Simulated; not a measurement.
A relaxation of cell and atoms of SnSe2 (1T monolayer) with the program, at the level PBEsol. It starts from the PBE minimum.

```yaml
crystal:
  lattice:
    - [3.866223067, 0.0, 0.0]
    - [-1.9331115335, 3.3482473927, 0.0]
    - [0.0, 0.0, 30.0650267632]
  atoms:
    - { symbol: Sn, position: [0.0, 0.0, 0.2993511388] }
    - { symbol: Se, position: [0.3333333333, 0.6666666667, 0.3524377658] }
    - { symbol: Se, position: [0.6666666667, 0.3333333333, 0.2462645118] }
  periodic: [true, true, false]
kpoints:
  mp_grid: { grid: [12, 12, 1] }
hamiltonian:
  xc: pbesol
scf:
  occupations: { method: fermi_dirac, width: 0.02 }
relax:
  f_tol: 0.005
  cell: {}
```

The trajectory has 6 recorded frames, each with fractional positions and then forces in eV/Å along x, y and z. The last, and any step after a large change of cell, is solved on a basis re-selected at its cell; pressure is positive in compression.

Step 1: energy 0.0 meV/atom from step 1, largest force component 0.278 eV/Å; a = 3.866 Å, b = 3.866 Å, c = 30.065 Å, α = 90.00°, β = 90.00°, γ = 120.00°
```
Sn 0.0000 0.0000 0.2994     0.000   0.000   0.000
Se 0.3333 0.6667 0.3524     0.000   0.000  -0.278
Se 0.6667 0.3333 0.2463     0.000   0.000   0.278
```

Step 2 (rejected): energy 0.0 meV/atom from step 1, largest force component 0.497 eV/Å; a = 3.822 Å, b = 3.822 Å, c = 30.065 Å, α = 90.00°, β = 90.00°, γ = 120.00°
```
Sn 0.0000 0.0000 0.2994     0.000   0.000   0.000
Se 0.3333 0.6667 0.3503     0.000   0.000   0.497
Se 0.6667 0.3333 0.2484     0.000   0.000  -0.497
```

Step 3: energy -7.0 meV/atom from step 1, largest force component 0.044 eV/Å; a = 3.835 Å, b = 3.835 Å, c = 30.065 Å, α = 90.00°, β = 90.00°, γ = 120.00°
```
Sn 0.0000 0.0000 0.2994     0.000   0.000   0.000
Se 0.3333 0.6667 0.3519     0.000   0.000  -0.044
Se 0.6667 0.3333 0.2468     0.000   0.000   0.044
```

Step 4: energy -8.8 meV/atom from step 1, largest force component 0.000 eV/Å; a = 3.798 Å, b = 3.798 Å, c = 30.065 Å, α = 90.00°, β = 90.00°, γ = 120.00°
```
Sn 0.0000 0.0000 0.2994     0.000   0.000   0.000
Se 0.3333 0.6667 0.3522     0.000   0.000   0.000
Se 0.6667 0.3333 0.2465     0.000   0.000   0.000
```

Step 5: energy -8.8 meV/atom from step 1, largest force component 0.000 eV/Å; a = 3.802 Å, b = 3.802 Å, c = 30.065 Å, α = 90.00°, β = 90.00°, γ = 120.00°
```
Sn 0.0000 0.0000 0.2994     0.000   0.000   0.000
Se 0.3333 0.6667 0.3521     0.000   0.000   0.000
Se 0.6667 0.3333 0.2466     0.000   0.000   0.000
```

Step 6: energy -8.6 meV/atom from step 1, largest force component 0.001 eV/Å; a = 3.802 Å, b = 3.802 Å, c = 30.065 Å, α = 90.00°, β = 90.00°, γ = 120.00°
```
Sn 0.0000 0.0000 0.2994     0.000   0.000   0.000
Se 0.3333 0.6667 0.3521     0.000   0.000   0.001
Se 0.6667 0.3333 0.2466     0.000   0.000  -0.001
```

In 5 steps the area changed by -3.3 %; between the first SCF and the last, each on a basis chosen for its cell, the energy fell by 8.6 meV an atom. At the end: in-plane lattice: a = 3.802 Å, b = 3.802 Å, γ = 120.0°; thickness between the outer nuclei 3.17 Å. Sn has 6 Se at 2.71 Å; Se has 3 Sn at 2.71 Å.

**Question.** What wall time did it need on 1 × NVIDIA H100 80GB HBM3 with 2 threads of AMD EPYC 7R13 Processor (Zen 3) (shared host), load about 1.5 per core, and what peak of host memory did it reach?

**Answer.** About 110 s, with a peak of 1.2 GiB.

Simulation only: spin-unpolarised, and no claim that this is the phase found in nature.
